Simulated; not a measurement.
Molecular dynamics on a 2×2×2 supercell (32 atoms) of ZnCdO2 (ordering on rocksalt), relaxed with r2SCAN. Forces come from r2SCAN in a plane-wave code: a Nosé-Hoover thermostat at fixed volume, 800 K, steps of 1 fs. Spin polarisation is off, nuclei are classical, and the run is far too short for thermal averages. The structure comes from a prototype and may be hypothetical.

```yaml
crystal:
  lattice:
    - [6.4028860387, 0.0, 0.0]
    - [0.0, 6.4028860387, 0.0]
    - [0.0, 0.0, 9.0301603058]
  atoms:
    - { symbol: Cd, position: [0.0, 0.0, 0.0] }
    - { symbol: O, position: [0.0, 0.0, 0.25] }
    - { symbol: Zn, position: [0.25, 0.25, 0.25] }
    - { symbol: O, position: [0.25, 0.25, 0.0] }
    - { symbol: Cd, position: [0.0, 0.0, 0.5] }
    - { symbol: O, position: [0.0, 0.0, 0.75] }
    - { symbol: Zn, position: [0.25, 0.25, 0.75] }
    - { symbol: O, position: [0.25, 0.25, 0.5] }
    - { symbol: Cd, position: [0.0, 0.5, 0.0] }
    - { symbol: O, position: [0.0, 0.5, 0.25] }
    - { symbol: Zn, position: [0.25, 0.75, 0.25] }
    - { symbol: O, position: [0.25, 0.75, 0.0] }
    - { symbol: Cd, position: [0.0, 0.5, 0.5] }
    - { symbol: O, position: [0.0, 0.5, 0.75] }
    - { symbol: Zn, position: [0.25, 0.75, 0.75] }
    - { symbol: O, position: [0.25, 0.75, 0.5] }
    - { symbol: Cd, position: [0.5, 0.0, 0.0] }
    - { symbol: O, position: [0.5, 0.0, 0.25] }
    - { symbol: Zn, position: [0.75, 0.25, 0.25] }
    - { symbol: O, position: [0.75, 0.25, 0.0] }
    - { symbol: Cd, position: [0.5, 0.0, 0.5] }
    - { symbol: O, position: [0.5, 0.0, 0.75] }
    - { symbol: Zn, position: [0.75, 0.25, 0.75] }
    - { symbol: O, position: [0.75, 0.25, 0.5] }
    - { symbol: Cd, position: [0.5, 0.5, 0.0] }
    - { symbol: O, position: [0.5, 0.5, 0.25] }
    - { symbol: Zn, position: [0.75, 0.75, 0.25] }
    - { symbol: O, position: [0.75, 0.75, 0.0] }
    - { symbol: Cd, position: [0.5, 0.5, 0.5] }
    - { symbol: O, position: [0.5, 0.5, 0.75] }
    - { symbol: Zn, position: [0.75, 0.75, 0.75] }
    - { symbol: O, position: [0.75, 0.75, 0.5] }
kpoints:
  mp_grid: { grid: [2, 2, 2] }
hamiltonian:
  xc: r2scan
scf:
  occupations: { method: fermi_dirac, width: 0.069 }
md:
  ensemble: nvt_nose_hoover
  temperature: 800
  timestep: 1.0
  n_steps: 20
  initial_velocities: maxwell_boltzmann
  seed: 2477
```

Run as `dft run input.yaml --threads 4 --pin off --max-ram 3686MiB --backend cpu --events-out ev --progress --plain --runs-dir out`. It ended after 7.6 min on 4 threads of Arm Neoverse N1, with other jobs on the host, load about 0.9 per core; peak host memory 2.9 GiB.

```csv
step,t (fs),T (K),free energy F from step 0 (meV/atom),kinetic energy (meV/atom),largest force (eV/Å)
0,0,800,0.0,100.2,0.00
1,1,798,0.2,99.9,0.20
2,2,793,0.9,99.3,0.40
3,3,784,2.0,98.2,0.60
4,4,772,3.5,96.6,0.79
5,5,757,5.4,94.8,0.97
6,6,739,7.6,92.6,1.14
7,7,720,10.1,90.1,1.30
8,8,699,12.7,87.5,1.45
9,9,676,15.5,84.7,1.59
10,10,654,18.4,81.8,1.72
11,11,631,21.3,79.0,1.84
12,12,608,24.1,76.1,1.94
```

The temperature goes from 800 K to 608 K in 12 fs. The thermostat hasn't had time to restore it. By the last step the atoms have moved 0.09 Å in the root mean square, the drift of the whole cell taken out, 0.21 Å at most. The job's limit cut the run after 12 of 20 steps.

Positions (Å) and forces (eV/Å) at step 12:
```
Cd   0.062  -0.028   0.003    -0.803  -0.038  -0.432
O    0.038   0.117   2.221    -0.018  -0.308   0.820
Zn   1.589   1.602   2.274    -0.073   0.251  -0.132
O    1.547   1.561  -0.091     0.696   0.176  -0.102
Cd   0.004   0.052   4.546    -0.530  -0.483  -0.778
O   -0.003  -0.024   6.703    -0.237   0.114   0.697
Zn   1.584   1.533   6.768    -0.256   0.203   0.281
O    1.601   1.681   4.499     0.245  -0.595   0.019
Cd   0.013   3.183   0.003    -0.664  -0.007  -0.540
O    0.049   3.187   2.211    -0.651   0.232   0.606
Zn   1.647   4.882   2.315    -0.149  -0.406  -0.327
O    1.549   4.732   0.062     0.501   0.590  -0.051
Cd  -0.014   3.168   4.504     0.185   0.460  -0.159
O    0.088   3.149   6.728     0.512   0.041   0.408
Zn   1.596   4.744   6.740    -0.169   0.018   0.137
O    1.568   4.861   4.512     0.230  -0.201  -0.225
Cd   3.235   0.040  -0.012    -0.794  -0.019   0.058
O    3.253   0.073   2.199    -0.028  -0.133   0.841
Zn   4.786   1.614   2.333     0.175  -0.155  -0.436
O    4.778   1.619  -0.029     0.576   0.048  -0.032
Cd   3.166   0.023   4.517     0.378  -0.413   0.018
O    3.144  -0.108   6.820    -0.217   0.262  -0.901
Zn   4.768   1.571   6.768     0.196   0.338   0.375
O    4.738   1.611   4.483     0.327  -0.699  -0.076
Cd   3.196   3.209   0.004    -0.157  -0.092   0.102
O    3.116   3.274   2.228     0.412   0.066   0.367
Zn   4.797   4.767   2.180    -0.029   0.006  -0.072
O    4.728   4.891  -0.077     1.047  -0.706   0.475
Cd   3.206   3.204   4.534    -0.843   0.061   0.085
O    3.384   3.187   6.859    -0.330  -0.269  -0.889
Zn   4.757   4.817   6.729     0.099  -0.204   0.252
O    4.770   4.632   4.633     0.370   1.863  -0.390
```
